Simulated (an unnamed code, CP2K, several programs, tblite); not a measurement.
Energy against volume for antiperovskite Ca3PbO, at fixed shape and fractional coordinates, computed by several methods (PBE and r2SCAN, where shown, with plane waves in the unnamed code); the cell shown is that of r2SCAN. Space group Pm-3m (No. 221), cubic; a = 4.837 Å in the conventional setting, 22.64 Å³ an atom. Pb has 12 Ca at 3.42 Å; O has 6 Ca at 2.42 Å; Ca has 2 O at 2.42 Å and 4 Pb at 3.42 Å. Simulation only: spin-unpolarised, and no claim that this is the phase found in nature. Energies count from each curve's lowest point; fits are third-order Birch-Murnaghan.

```cif
data_structure
_symmetry_space_group_name_H-M 'Pm-3m'
_symmetry_Int_Tables_number 221
_cell_length_a 4.8373
_cell_length_b 4.8373
_cell_length_c 4.8373
_cell_angle_alpha 90.000
_cell_angle_beta 90.000
_cell_angle_gamma 90.000
_cell_volume 113.19
loop_
_atom_site_label
_atom_site_type_symbol
_atom_site_symmetry_multiplicity
_atom_site_Wyckoff_symbol
_atom_site_fract_x
_atom_site_fract_y
_atom_site_fract_z
_atom_site_occupancy
Pb1 Pb 1 a 0.00000 0.00000 0.00000 1
O1 O 1 b 0.50000 0.50000 0.50000 1
Ca1 Ca 3 c 0.50000 0.50000 0.00000 1
```

GFN2-xTB (tblite), on the shape of the cell shown, as a cluster of 40 atoms at the zone centre:

| V (Å³/atom) | E (meV/atom) |
| --- | --- |
| 19.921 | 0.13 |
| 21.279 | 0.00 |
| 22.638 | 19.63 |
| 23.996 | 56.33 |
| 25.354 | 104.99 |

V₀ = 20.61 Å³ an atom and B₀ = 41 GPa.

PBE/SZV (CP2K), on the shape of its own relaxed cell:
```csv
V (Å³/atom),E (meV/atom)
29.366,9.32
30.304,2.32
31.241,0.00
32.178,1.88
33.115,6.85
```
V₀ = 31.26 Å³ an atom and B₀ = 23 GPa.

r2SCAN, on the shape of its own relaxed cell:
```tsv
V (Å³/atom)	E (meV/atom)
21.279	16.35
21.959	3.84
22.638	0.00
23.317	3.57
23.996	13.49
```
V₀ = 22.63 Å³ an atom and B₀ = 58 GPa.

light PBE (260 eV and a coarse mesh), on the shape of the cell shown:
```tsv
V (Å³/atom)	E (meV/atom)
20.827	45.00
21.732	37.40
22.638	32.92
23.543	0.00
24.449	23.73
25.354	10.37
```
The points scatter about the fit by more than 0.3 meV an atom, since at so low a cutoff the number of plane waves jumps with the volume, so no fit is quoted.

PBE, on the shape of its own relaxed cell:
```tsv
V (Å³/atom)	E (meV/atom)
21.730	14.75
22.424	3.40
23.117	0.00
23.811	3.31
24.504	12.35
```
V₀ = 23.10 Å³ an atom and B₀ = 52 GPa.

Wall times, where recorded: PBE single point in the unnamed code (11 runs, 5 atoms), 0.36 to 0.92 s each on 2 threads; r2SCAN single point in the unnamed code (5 runs, 5 atoms), 2 to 2.3 s each on 2 threads. They ran on Intel Xeon 6975P-C (Granite Rapids). The times give a sense of scale. The hosts were shared, and the unnamed code was a development build.
